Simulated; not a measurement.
Molecular dynamics on a 2×2×2 supercell (16 atoms) of YSb (zincblende), relaxed with r2SCAN. Forces come from PBEsol: a Langevin thermostat at fixed volume, 1300 K, steps of 1.5 fs. Classical nuclei, no spin polarisation; a few dozen steps show the first response, not equilibrium. The structure comes from a prototype and may be hypothetical.

```yaml
crystal:
  lattice:
    - [0.0, 6.9365193407, 6.9365193407]
    - [6.9365193407, 0.0, 6.9365193407]
    - [6.9365193407, 6.9365193407, 0.0]
  atoms:
    - { symbol: "Y", position: [0.0, 0.0, 0.0] }
    - { symbol: Sb, position: [0.125, 0.125, 0.125] }
    - { symbol: "Y", position: [0.0, 0.0, 0.5] }
    - { symbol: Sb, position: [0.125, 0.125, 0.625] }
    - { symbol: "Y", position: [0.0, 0.5, 0.0] }
    - { symbol: Sb, position: [0.125, 0.625, 0.125] }
    - { symbol: "Y", position: [0.0, 0.5, 0.5] }
    - { symbol: Sb, position: [0.125, 0.625, 0.625] }
    - { symbol: "Y", position: [0.5, 0.0, 0.0] }
    - { symbol: Sb, position: [0.625, 0.125, 0.125] }
    - { symbol: "Y", position: [0.5, 0.0, 0.5] }
    - { symbol: Sb, position: [0.625, 0.125, 0.625] }
    - { symbol: "Y", position: [0.5, 0.5, 0.0] }
    - { symbol: Sb, position: [0.625, 0.625, 0.125] }
    - { symbol: "Y", position: [0.5, 0.5, 0.5] }
    - { symbol: Sb, position: [0.625, 0.625, 0.625] }
kpoints:
  mp_grid: { grid: [2, 2, 2] }
hamiltonian:
  xc: pbesol
scf:
  occupations: { method: fermi_dirac, width: 0.112 }
md:
  ensemble: nvt_langevin
  temperature: 1300
  timestep: 1.5
  n_steps: 30
  initial_velocities: maxwell_boltzmann
  seed: 3257
```

Command: `dft run input.yaml --threads 4 --pin off --max-ram 3686MiB --backend cpu --events-out ev --progress --plain --runs-dir out`.

**Question.** What wall time did it need on 4 threads of Arm Neoverse V1 (shared host), load about 0.9 per core, and how much host memory at the peak?

**Answer.** About 5.8 min, with a peak of 2.7 GiB.

**Question.** How do temperature and energy develop?

**Answer.** The temperature starts at 1219 K, is lowest at step 27 (566 K, 40.5 fs) and ends at 664 K. The thermostat hasn't had time to restore it. The atoms start on their lattice sites with kinetic energy alone, so much of it first passes into potential energy. By the last step the atoms have moved 0.18 Å in the root mean square, the drift of the whole cell taken out, 0.26 Å at most.
```tsv
step	t (fs)	T (K)	free energy F from step 0 (meV/atom)	kinetic energy (meV/atom)	largest force (eV/Å)
0	0	1219	0.0	157.5	0.00
1	1.5	1239	0.2	160.1	0.09
2	3	1300	0.8	168.0	0.19
3	4.5	1164	1.9	150.5	0.28
4	6	1127	3.3	145.7	0.38
5	7.5	1170	5.0	151.3	0.46
6	9	1120	7.0	144.8	0.54
7	10.5	1159	9.5	149.9	0.61
8	12	1129	12.3	145.9	0.68
9	13.5	1133	15.4	146.4	0.76
10	15	1175	18.8	151.9	0.83
11	16.5	1078	22.5	139.3	0.90
12	18	1087	26.6	140.6	0.97
13	19.5	1028	30.8	132.9	1.04
14	21	924	34.9	119.4	1.11
15	22.5	844	38.9	109.1	1.16
16	24	829	42.9	107.2	1.21
17	25.5	775	46.9	100.2	1.27
18	27	734	50.9	94.9	1.35
19	28.5	657	54.8	85.0	1.42
20	30	611	58.6	79.0	1.50
21	31.5	645	62.4	83.4	1.58
22	33	622	66.3	80.4	1.65
23	34.5	633	70.1	81.9	1.70
24	36	616	74.0	79.6	1.75
25	37.5	630	77.8	81.4	1.79
26	39	589	81.5	76.1	1.82
27	40.5	566	85.2	73.2	1.85
28	42	568	88.5	73.5	1.85
29	43.5	665	91.9	85.9	1.82
30	45	664	95.3	85.9	1.79
```

Positions (Å) and forces (eV/Å) at step 30:
```
Y    0.064   0.179  -0.116     0.378  -0.960   0.718
Sb   1.767   1.807   1.787     0.329  -0.737  -0.050
Y    3.514   3.443   0.094     0.117   0.259  -0.645
Sb   5.361   5.086   1.784    -0.509   1.184  -0.866
Y    3.647  -0.005   3.441    -0.829  -0.062   0.413
Sb   5.219   1.796   5.281     0.095  -0.225  -1.009
Y    6.928   3.431   3.375     0.994  -0.171   1.205
Sb   8.622   5.322   5.406     0.716  -0.604  -0.979
Y   -0.072   3.488   3.266     0.262  -0.462   1.143
Sb   1.544   5.092   5.175     0.805   0.408  -0.083
Y    3.583   6.962   3.337    -0.404  -0.013   0.567
Sb   5.409   8.679   5.300    -0.905   0.337  -0.824
Y    3.630   3.473   6.892    -1.659   0.326   0.284
Sb   5.283   5.192   8.584    -1.495  -0.493   0.805
Y    6.775   6.834   7.018     1.201   1.067  -0.789
Sb   8.546   8.625   8.566     0.907   0.147   0.110
```
